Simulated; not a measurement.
The calculation used an electronic-structure code, DFT PBE, scalar-relativistic, plane waves, PAW. Settings: cutoff 420 eV, Γ-centred meshes spaced at most about 0.3 Å⁻¹, and about 0.25 Å⁻¹ or finer for metals (2π included), Gaussian smearing. No spin polarisation in the final relaxations.

Each of these unrelaxed guesses is relaxed in cell and atoms within its symmetry. A guess keeps its type if space group and coordination stay and the shape of the cell changes little (axis ratios within about 15 %, angles within 6°); the volume may change.

1. La2ZrO3

```
La Zr O
1.0
     4.42951    0.00000    0.00000
    -2.21475    3.83607    0.00000
     0.00000    0.00000    5.54686
La Zr O
2 1 3
Direct
  0.33333 0.66667 0.21914
  0.66667 0.33333 0.78086
  0.00000 0.00000 0.50000
  0.33333 0.66667 0.72378
  0.66667 0.33333 0.27622
  0.00000 0.00000 0.00000
```

2. ZrB

```
Zr B
1.0
     2.86488    0.00000    0.00000
    -1.43244    2.48106    0.00000
     0.00000    0.00000    2.80541
Zr B
1 1
Direct
  0.00000 0.00000 0.00000
  0.33333 0.66667 0.50000
```

3. Mg2BeSeO2

```
Mg Be Se O
1.0
     3.83869    0.00000    0.00000
     0.00000    3.83869    0.00000
     0.00000    0.00000    6.40669
Mg Be Se O
2 1 1 2
Direct
  0.50000 0.00000 0.82913
  0.00000 0.50000 0.17087
  0.50000 0.50000 0.00000
  0.00000 0.00000 0.00000
  0.50000 0.00000 0.31821
  0.00000 0.50000 0.68179
```

Question: Which guesses survive the relaxation?

Answer: Guess 2 keeps its type.

```
guess  kept  start group  end group  V start (Å³/atom)  V end  b/a and c/a, end over start  nearest neighbours start  nearest neighbours end
    1    no        P-3m1      P-3m1               15.7   15.2                   1.00, 2.02       La 8, O 8/14, Zr 14       La 6, O 3/6, Zr 6
    2   yes        P-6m2      P-6m2               10.0   15.3                   1.00, 1.01                 B 6, Zr 6               B 6, Zr 6
    3    no        P-4m2      P-4m2               15.7   15.7                   1.00, 1.96     Be 4, Mg 4, O 9, Se 4   Be 4, Mg 5, O 5, Se 4
```

Neighbours count within 15 % of an atom's shortest distance; end groups are read at 0.02 Å (0.05 Å in metals).

No dispersion correction is applied, so the spacing and binding between layers, chains or molecules are poorly described (Mg2BeSeO2 P-4m2). A magnetic state wasn't ruled out in cells without spin, among them Mg2BeSeO2 P-4m2. Cells relaxed within their symmetry can be saddle points.

In counts of neighbours, a slash parts the counts of unlike sites.

Timing: 3 of the runs behind this (PBE cell relaxation; inputs of 2 to 6 atoms) took 62 s to 4.2 min of wall time each, on one thread of AMD EPYC 7R43 (Zen 3) or Arm Neoverse V1. Launch command: `dft run input.yaml --threads 1 --pin off --max-ram 2560MiB --backend cpu --events-out ev --progress --plain --runs-dir out`. The hosts were shared with other jobs. The program was a development build.
